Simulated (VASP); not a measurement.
**TlBr (distorted rocksalt), LDA single-point calculation: VASP's output and the unnamed code's**

POSCAR

```
Tl Br
 1.0000000000000000
    -0.0019000000000000    3.3544000000000000    3.2867999999999999
     3.3793000000000002    0.0497000000000000    3.2353000000000001
     3.4348000000000001    3.3584000000000001   -0.0059000000000000
 Tl  Br
   1   1
Cartesian
  6.7992652199999997  6.7449505200000006  6.4985648999999999
  3.4039270899999998  3.4676276300000000  3.2747070800000002
```

VASP ran with the recommended LDA PAW datasets (20 valence electrons in the cell).

From OUTCAR

```
k-points           NKPTS =    112   k-points in BZ     NKDIM =    112   number of bands    NBANDS=     17

   NELECT =      20.0000    total number of electrons

   dimension x,y,z NGX =    36 NGY =   36 NGZ =   36
   dimension x,y,z NGXF=    72 NGYF=   72 NGZF=   72

  energy-cutoff  :      520.00
  volume of cell :       74.10
      direct lattice vectors                 reciprocal lattice vectors
    -0.001900000  3.354400000  3.286800000    -0.146626862  0.150227470  0.150845316
     3.379300000  0.049700000  3.235300000     0.149223939 -0.152345329  0.155564895
     3.434800000  3.358400000 -0.005900000     0.144243901  0.149966811 -0.152967813

 k-points in reciprocal lattice and weights: KPOINTS created by Atomic Simulation Env
   0.00000000  0.00000000  0.00000000       0.005
   0.16666667  0.00000000 -0.00000000       0.009
   0.33333333  0.00000000 -0.00000000       0.009
   0.50000000  0.00000000  0.00000000       0.005
   0.00000000  0.16666667 -0.00000000       0.009
   0.16666667  0.16666667 -0.00000000       0.009
   0.33333333  0.16666667  0.00000000       0.009
   0.50000000  0.16666667  0.00000000       0.009
   ...

 E-fermi :   1.6685

 k-point     1 :       0.0000    0.0000    0.0000
  band No.  band energies     occupation
      1     -12.6482      2.00000
      2      -8.7971      2.00000
      3      -8.7936      2.00000
      4      -8.7908      2.00000
      5      -8.7867      2.00000
      6      -8.7797      2.00000
      7      -3.1123      2.00000
      8      -0.5344      2.00000
      9      -0.4498      2.00000
     10      -0.3483      2.00000
     11       6.9279      0.00000
     12       7.2443      0.00000
     13       7.4873      0.00000
     14       9.0497      0.00000
     15       9.1397      0.00000
     16       9.3351      0.00000
     17       9.5368      0.00000

 k-point     2 :       0.1667    0.0000   -0.0000
  band No.  band energies     occupation
      1     -12.6097      2.00000
      2      -8.8046      2.00000
      3      -8.7930      2.00000
      4      -8.7902      2.00000
      5      -8.7822      2.00000
      6      -8.7787      2.00000
      7      -3.4186      2.00000
      8      -0.4217      2.00000
      9      -0.3772      2.00000
     10      -0.0473      2.00000
     11       5.6001      0.00000
     12       6.3861      0.00000
     13       6.7119      0.00000
     14       8.8588      0.00000
     15       9.5240      0.00000
     16       9.8039      0.00000
     17      11.1288      0.00000

 k-point     3 :       0.3333    0.0000   -0.0000
  band No.  band energies     occupation
      1     -12.5304      2.00000
      2      -8.8193      2.00000
      3      -8.8087      2.00000
      4      -8.7908      2.00000
      5      -8.7703      2.00000
      6      -8.7622      2.00000
      7      -3.8888      2.00000
      8      -0.3402      2.00000
      9      -0.2975      2.00000
     10       0.7336      2.00000
     11       3.9141      0.00000
     12       5.4597      0.00000
     13       5.7324      0.00000
     14       9.1460      0.00000
     15      10.6793      0.00000
     16      10.9120      0.00000
     17      12.7091      0.00000

 k-point     4 :       0.5000    0.0000    0.0000
  band No.  band energies     occupation
      1     -12.4895      2.00000
      2      -8.8264      2.00000
      3      -8.8175      2.00000
      4      -8.7915      2.00000
      5      -8.7635      2.00000
      6      -8.7539      2.00000
      7      -4.0849      2.00000
      8      -0.3069      2.00000
      9      -0.2471      2.00000
     10       1.2272      2.00000
     11       3.1278      0.00000
     12       5.0999      0.00000
     13       5.3438      0.00000
     14       9.8061      0.00000
     15      11.7139      0.00000
     16      12.0578      0.00000
     17      12.2198      0.00000

 k-point     5 :       0.0000    0.1667   -0.0000
  band No.  band energies     occupation
      1     -12.6073      2.00000
      2      -8.8005      2.00000
      3      -8.7930      2.00000
      4      -8.7891      2.00000
      5      -8.7848      2.00000
      6      -8.7809      2.00000
      7      -3.3930      2.00000
      8      -0.4660      2.00000
      9      -0.4041      2.00000
     10      -0.0126      2.00000
     11       5.6089      0.00000
     12       6.3461      0.00000
     13       6.6288      0.00000
     14       8.8328      0.00000
     15       9.5439      0.00000
     16       9.6102      0.00000
     17      11.1473      0.00000

 ...

  Total       -1.2504779     -0.9529272     -0.6992353     -0.0305550     -0.0258446      0.0336484
  in kB      -27.0359375    -20.6027482    -15.1178069     -0.6606141     -0.5587729      0.7274946
  external PRESSURE =     -20.9188309 kB  Pullay stress =       0.0000000 kB

 POSITION                                       TOTAL-FORCE (eV/Angst)
 -----------------------------------------------------------------------------------
      6.79927      6.74495      6.49856         0.000628      0.039685      0.020829
      3.40393      3.46763      3.27471        -0.000628     -0.039685     -0.020829
 -----------------------------------------------------------------------------------
    total drift:                                0.000113      0.000089     -0.000041

  FREE ENERGIE OF THE ION-ELECTRON SYSTEM (eV)
  ---------------------------------------------------
  free  energy   TOTEN  =        -6.4504893397 eV

  energy  without entropy=       -6.4504893397  energy(sigma->0) =       -6.45048934
```

The two codes use different PAW datasets and cutoffs. VASP's cell holds 20 valence electrons and the unnamed code's 20. LDA means the Perdew–Zunger form with relativistic exchange in VASP and the Perdew–Wang form in the unnamed code. The unnamed code's stress includes a Pulay correction; VASP's doesn't.

What does the unnamed code give for the same cell and level of theory?

gap between bands v and c on the k mesh 1.86 eV; least direct gap on the k mesh 1.92 eV; pressure -2.1 GPa; largest force 0.04 eV/Å.

The unnamed code printed

```
SCF 1 converged in 6 iterations: F = -13841.818113 eV  dr2 = 2.34e-8
  greatest PAW one-centre occupation: 0.967 electrons in one spin orbital (limit 2), on the Tl atom at site 0 (counted from 0), in its partial waves of l = 2
SCF converged after 6 iterations
Free energy (F): -13841.818113 eV
Harris-Foulkes:  -13841.818113 eV  (|F-HF|=1.64e-8)
Internal energy: -13841.818113 eV  (E = F + TS)
E sigma→0 (E₀):  -13841.818113 eV
Fermi energy:    4.360449 eV
--- Per-component energies (eV) ---
  E_band       = -78.085605
  E_kinetic    = 464.039397
  E_local      = -1376.648789  (includes V_loc(G=0)·N_el)
  E_nonlocal   = 393.724545
  E_hartree    = 485.663888
  E_xc         = -489.443606
  E_vxc        = -246.799649  (∫ρ·V_xc dr)
  E_paw        = -12026.732258  (= ΣΔE_a)
  E_vpaw       = -283.729405  (= ΣTr[D̂ρ^β])
  E_aug_tail   = 0.000031  (compensation charges beyond the density's cutoff)
  E_ewald      = -1292.486272
  E_core_change = 0.064950  (= ΣΔE_core)
  E_smearing   = -0.000000  (= −TS)
  E_closure    = -0.000000  (closes the sum)
  Σ components = -13841.818113   (vs F -13841.818113, Δ=0.00e0)
--- Forces (eV/Å), atoms counted from 1 ---
  atom   1  Tl     0.00050084     0.03782866     0.02009368
  atom   2  Br    -0.00050071    -0.03781641    -0.02009199
  max |Σ_I F_I| component: 1.22e-5 eV/Å
--- Stress (GPa, compression-positive) ---
       -2.707946      -0.066619       0.073771
       -0.066619      -2.077850      -0.056362
        0.073771      -0.056362      -1.538062
  P = ⅓ Tr σ = -2.1080 GPa (-21.080 kbar)
--- Band table (eV; the first three rows and the last of 112) ---
  k-point 0: bands = ["-10.4715", "-6.5454", "-6.5417", "-6.5393", "-6.5356", "-6.5291", "-0.9395", "1.6864", "1.7709", "1.8724", "9.1396", "9.4550", "9.6978", "11.2808"]
  k-point 1: bands = ["-10.4333", "-6.5507", "-6.5452", "-6.5374", "-6.5306", "-6.5280", "-1.2388", "1.7641", "1.8818", "2.1619", "7.8278", "8.6319", "8.8864", "11.0866"]
  k-point 2: bands = ["-10.3547", "-6.5644", "-6.5613", "-6.5391", "-6.5168", "-6.5123", "-1.7034", "1.8825", "1.9259", "2.9337", "6.1379", "7.7393", "7.8945", "11.3639"]
  k-point 111: bands = ["-10.3138", "-6.5753", "-6.5671", "-6.5407", "-6.5106", "-6.5032", "-1.8845", "1.9203", "1.9678", "3.4101", "5.3413", "7.3292", "7.5286", "12.0160"]
```

The LDA single point behind this (2 atoms in its input) needed 2 min (wall time) on one MPI rank of Intel Xeon Platinum 8488C. Launch command: `mpirun -np 1 vasp_std`. The host was shared with other jobs, which can slow a run.
